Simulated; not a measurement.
# Polymorphs of Os3Au

These are results of an electronic-structure code, DFT PBE, scalar-relativistic, plane waves, PAW, not measurements. All cells share a 420 eV cutoff and Γ-centred k meshes spaced at most about 0.3 Å⁻¹ (about 0.25 or finer for metals, 2π included). No spin polarisation.

Energies over the elements count from the elements' standard structures at the same level, with no fitted energy shifts.

Temperature and zero-point effects are left out. The comparison covers the computed candidates alone. These runs have no spin–orbit coupling, which can matter for Au and Os.

Invented guesses were relaxed alike, and ends that match in structure were merged. ΔE counts from the first row. Coordination counts all near atoms (those within 1.25 times the shortest distance at each site; a slash parts the counts of unlike sites). The ends were matched against large subsets of the Crystallography Open Database and the Materials Project, so a missing match doesn't prove that a structure is unreported.

```tsv
#	reached from	type and space group	atoms	Å³/atom	coordination	ΔE (meV/atom)	gap on mesh (eV)	in databases
1	BeFe3 type (Cmmm), changed on relaxing	P4/mmm (No. 123)	4	15.1	Os 12, Au 12	0	0.00	no match
2	Mn3Fe type (Pmmm)	Pmmm (No. 47)	4	15.1	Os 12, Au 12	64	0.00	no match
3	Cu3Au (L1_2) type (Pm-3m)	Cu3Au (L1_2), Pm-3m (No. 221)	4	15.0	Os 12, Au 12	284	0.00	no match
4	Li3N type (P6/mmm)	Li3N, P6/mmm (No. 191)	4	21.7	Os 2/6, Au 8	2240	0.00	no match
5	ReO3 type (Pm-3m)	ReO3, Pm-3m (No. 221)	4	28.9	Os 2, Au 6	3796	0.00	no match
```

The lowest: Space group P4/mmm (No. 123), tetragonal, a = 2.761 Å, c = 7.940 Å. Around Os on a site of symmetry 4mm lie 8 Os at 2.69–2.76 Å and 4 Au at 2.88 Å; around Os on a site of symmetry 4/mmm lie 12 Os at 2.69–2.76 Å; Au is surrounded by 4 Au at 2.76 Å and 8 Os at 2.88 Å. Its energy over the elements is +0.41 eV/atom. The separate elements lie lower, so it is unstable against them. An observed structure of this formula, if there is one, may be missing.

```cif
data_structure
_symmetry_space_group_name_H-M 'P4/mmm'
_symmetry_Int_Tables_number 123
_cell_length_a 2.7614
_cell_length_b 2.7614
_cell_length_c 7.9396
_cell_angle_alpha 90.000
_cell_angle_beta 90.000
_cell_angle_gamma 90.000
_cell_volume 60.54
loop_
_atom_site_label
_atom_site_type_symbol
_atom_site_symmetry_multiplicity
_atom_site_Wyckoff_symbol
_atom_site_fract_x
_atom_site_fract_y
_atom_site_fract_z
_atom_site_occupancy
Os1 Os 2 h 0.50000 0.50000 0.23345 1
Os2 Os 1 a 0.00000 0.00000 0.00000 1
Au1 Au 1 b 0.00000 0.00000 0.50000 1
```

The second: Space group Pmmm (No. 47), orthorhombic, a = 2.768 Å, b = 3.896 Å, c = 5.615 Å. Os on a site of symmetry mmm has 10 Os at 2.71–2.77 Å and 2 Au at 2.81 Å; Os on a site of symmetry mm2 is surrounded by 7 Os at 2.57–2.77 Å, 4 Au at 2.83 Å and 1 Os at 3.05 Å; around Au lie 2 Au at 2.77 Å and 10 Os at 2.81–2.83 Å. Counting all near atoms, the first and the second both have Os 12, Au 12. Cells relaxed within their symmetry can be saddle points.

```
Os Au
1.0
     2.76760    0.00000    0.00000
     0.00000    3.89629    0.00000
     0.00000    0.00000    5.61524
Os Au
3 1
Direct
  0.00000 0.00000 0.50000
  0.50000 0.50000 0.72875
  0.50000 0.50000 0.27125
  0.00000 0.00000 0.00000
```

Some candidate types were left out of the draw beforehand, so a known form may be missing.
